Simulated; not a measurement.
Relaxed sheet of AsP (a trial structure of the honeycomb type), cell area A = 10.151 Å²:

```yaml
crystal:
  lattice:
    - [3.42372, 0.00000, 0.00000]
    - [-1.71186, 2.96503, 0.00000]
    - [0.00000, 0.00000, 28.00000]
  periodic: [true, true, false]
  atoms:
    - { symbol: P, position: [0.33333, 0.66667, 0.52364] }
    - { symbol: As, position: [0.66667, 0.33333, 0.47636] }
```

All numbers below come from an electronic-structure code, DFT PBE+D3(BJ), scalar-relativistic, plane waves, PAW. Plane waves to 420 eV, a k mesh through Γ of 9×9×1 on the computed 2-atom cell and Gaussian smearing (0.02 eV); no spin polarisation. The sheet is isolated along c (Coulomb cut-off).

Under biaxial strain, atoms relaxed, stress positive in compression; ΔE is the free energy at this smearing, of which the stress is the derivative:

| strain (%) | σxx (N/m) | σyy (N/m) | ΔE (meV/cell) | thickness (Å) |
| --- | --- | --- | --- | --- |
| -2 | 1.651 | 1.651 | 20.05 | 1.341 |
| +2 | -1.375 | -1.375 | 18.17 | 1.307 |

Question: Which in-plane elastic constants follow from the stresses?

Answer: With εxx = εyy = ε the tension along x is (C11 + C12)ε. The central difference gives C11 + C12 = (1.651 − (-1.375))/0.04 = 75.6 N/m and C22 + C12 = 75.6 N/m. The layer modulus for a change of area, (C11 + C22 + 2C12)/4, is 37.8 N/m.

Question: Do the energies agree?

Answer: The second difference [ΔE(−ε) + ΔE(+ε)]/(A·ε²) = (20.05 + 18.17) meV/(10.151 Å² × 0.0004) × 16.02 N/m per eV/Å² = 150.8 N/m should equal C11 + C22 + 2C12 = 151.3 N/m; they differ by 0.3 %, so the two routes agree. The stress in compression and in tension differ in size because of the third-order constants.

Question: The unstrained thickness between the outer atoms is 1.324 Å. How does it respond?

Answer: d ln t/dε = (1.307 − 1.341)/(1.324 × 0.04) = -0.64: the sheet thins as it is stretched, as its bonds turn towards the plane.

Wall time of the runs with 2 atoms in the input, where recorded: PBE+D3(BJ) cell relaxation, 11 s; PBE+D3(BJ) relaxation (5 runs), 18 to 28 s each. They ran on one thread (processor not recorded). The times give a sense of scale, and aren't a controlled comparison. The program was a development build.
